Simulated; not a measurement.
A relaxation of cell and atoms of BiS₂ in the borrowed MgF2 type (No. 58) with a plane-wave code, at the level r2SCAN+rVV10. The starting cell comes from a relaxation with PBEsol.

```yaml
crystal:
  lattice:
    - [6.2695438865, 0.0, 0.0]
    - [0.0, 5.9907517646, 0.0]
    - [0.0, 0.0, 3.8703666949]
  atoms:
    - { symbol: Bi, position: [0.5, 0.5, 0.5] }
    - { symbol: Bi, position: [0.0, 0.0, 0.0] }
    - { symbol: S, position: [0.6753863413, 0.0646677858, 0.5] }
    - { symbol: S, position: [0.3246136587, 0.9353322142, 0.5] }
    - { symbol: S, position: [0.1753863413, 0.4353322142, 0.0] }
    - { symbol: S, position: [0.8246136587, 0.5646677858, 0.0] }
kpoints:
  mp_grid: { grid: [4, 4, 6] }
hamiltonian:
  xc: r2scan
  dispersion: rvv10
scf:
  occupations: { method: fermi_dirac, width: 0.03 }
relax:
  f_tol: 0.01
  cell: {}
  max_steps: 120
```

The trajectory has 7 recorded frames, each with fractional positions and then forces in eV/Å along x, y and z. The last, and any step after a large change of cell, is solved on a basis re-selected at its cell; pressure is positive in compression.

Step 1: energy 0.0 meV/atom from step 1, largest force component 0.117 eV/Å, pressure +1.04 GPa; a = 6.270 Å, b = 5.991 Å, c = 3.870 Å, α = 90.00°, β = 90.00°, γ = 90.00°
```
Bi 0.5000 0.5000 0.5000     0.000   0.000   0.000
Bi 0.0000 0.0000 0.0000     0.000   0.000   0.000
S  0.6754 0.0647 0.5000     0.117   0.036   0.000
S  0.3246 0.9353 0.5000    -0.117  -0.036   0.000
S  0.1754 0.4353 0.0000     0.117  -0.036   0.000
S  0.8246 0.5647 0.0000    -0.117   0.036   0.000
```

Step 2 (rejected): energy +0.7 meV/atom from step 1, largest force component 0.088 eV/Å, pressure -1.09 GPa; a = 6.353 Å, b = 6.064 Å, c = 3.879 Å, α = 90.00°, β = 90.00°, γ = 90.00°
```
Bi 0.5000 0.5000 0.5000     0.000   0.000   0.000
Bi 0.0000 0.0000 0.0000     0.000   0.000   0.000
S  0.6740 0.0647 0.5000     0.088   0.076   0.000
S  0.3260 0.9353 0.5000    -0.088  -0.076   0.000
S  0.1740 0.4353 0.0000     0.088  -0.076   0.000
S  0.8260 0.5647 0.0000    -0.088   0.076   0.000
```

Step 3: energy -1.3 meV/atom from step 1, largest force component 0.099 eV/Å, pressure +0.07 GPa; a = 6.304 Å, b = 6.030 Å, c = 3.874 Å, α = 90.00°, β = 90.00°, γ = 90.00°
```
Bi 0.5000 0.5000 0.5000     0.000   0.000   0.000
Bi 0.0000 0.0000 0.0000     0.000   0.000   0.000
S  0.6752 0.0656 0.5000     0.099   0.035   0.000
S  0.3248 0.9344 0.5000    -0.099  -0.035   0.000
S  0.1752 0.4344 0.0000     0.099  -0.035   0.000
S  0.8248 0.5656 0.0000    -0.099   0.035   0.000
```

Step 4: energy -1.7 meV/atom from step 1, largest force component 0.082 eV/Å, pressure -0.04 GPa; a = 6.305 Å, b = 6.036 Å, c = 3.876 Å, α = 90.00°, β = 90.00°, γ = 90.00°
```
Bi 0.5000 0.5000 0.5000     0.000   0.000   0.000
Bi 0.0000 0.0000 0.0000     0.000   0.000   0.000
S  0.6760 0.0664 0.5000     0.082   0.024   0.000
S  0.3240 0.9336 0.5000    -0.082  -0.024   0.000
S  0.1760 0.4336 0.0000     0.082  -0.024   0.000
S  0.8240 0.5664 0.0000    -0.082   0.024   0.000
```

Step 5: energy -2.6 meV/atom from step 1, largest force component 0.021 eV/Å, pressure -0.09 GPa; a = 6.294 Å, b = 6.042 Å, c = 3.889 Å, α = 90.00°, β = 90.00°, γ = 90.00°
```
Bi 0.5000 0.5000 0.5000     0.000   0.000   0.000
Bi 0.0000 0.0000 0.0000     0.000   0.000   0.000
S  0.6797 0.0686 0.5000     0.021   0.009   0.000
S  0.3203 0.9314 0.5000    -0.021  -0.009   0.000
S  0.1797 0.4314 0.0000     0.021  -0.009   0.000
S  0.8203 0.5686 0.0000    -0.021   0.009   0.000
```

Step 6: energy -2.6 meV/atom from step 1, largest force component 0.002 eV/Å, pressure +0.03 GPa; a = 6.293 Å, b = 6.038 Å, c = 3.887 Å, α = 90.00°, β = 90.00°, γ = 90.00°
```
Bi 0.5000 0.5000 0.5000     0.000   0.000   0.000
Bi 0.0000 0.0000 0.0000     0.000   0.000   0.000
S  0.6810 0.0694 0.5000     0.002   0.001   0.000
S  0.3190 0.9306 0.5000    -0.002  -0.001   0.000
S  0.1810 0.4306 0.0000     0.002  -0.001   0.000
S  0.8190 0.5694 0.0000    -0.002   0.001   0.000
```

Step 7: energy -2.7 meV/atom from step 1, largest force component 0.002 eV/Å, pressure +0.03 GPa; a = 6.293 Å, b = 6.038 Å, c = 3.887 Å, α = 90.00°, β = 90.00°, γ = 90.00°
```
Bi 0.5000 0.5000 0.5000     0.000   0.000   0.000
Bi 0.0000 0.0000 0.0000     0.000   0.000   0.000
S  0.6810 0.0694 0.5000     0.002   0.001   0.000
S  0.3190 0.9306 0.5000    -0.002  -0.001   0.000
S  0.1810 0.4306 0.0000     0.002  -0.001   0.000
S  0.8190 0.5694 0.0000    -0.002   0.001   0.000
```

The walk took 6 steps and changed the volume by +1.6 %. The last SCF, on a fresh basis, lies 2.7 meV an atom below the first. Final cell: the symmetry is Pnnm (No. 58, orthorhombic); a = 6.038 Å, b = 6.293 Å, c = 3.887 Å in the conventional setting, 24.62 Å³ an atom. Bi has 6 S at 2.83–2.84 Å; S has 1 S at 2.43 Å and 3 Bi at 2.83–2.84 Å.

Run as `dft run input.yaml --threads 2 --pin off --max-ram 2211MiB --backend cpu --events-out ev --progress --plain --runs-dir out`.

Q: What wall time did it need on 2 threads of AMD EPYC (Zen 3), on a shared host, and how much host memory at the peak?

A: About 4.3 min, with a peak of 0.94 GiB.

The cell comes from a prototype generator: it can be a known phase or a hypothetical one. Spin polarisation is off.

Where bands overlap the cell is a metal at that level, and these k meshes limit energies, forces and stress. Overlaps of a few tenths of an eV in semilocal functionals can be an artefact that a hybrid or GW lifts.
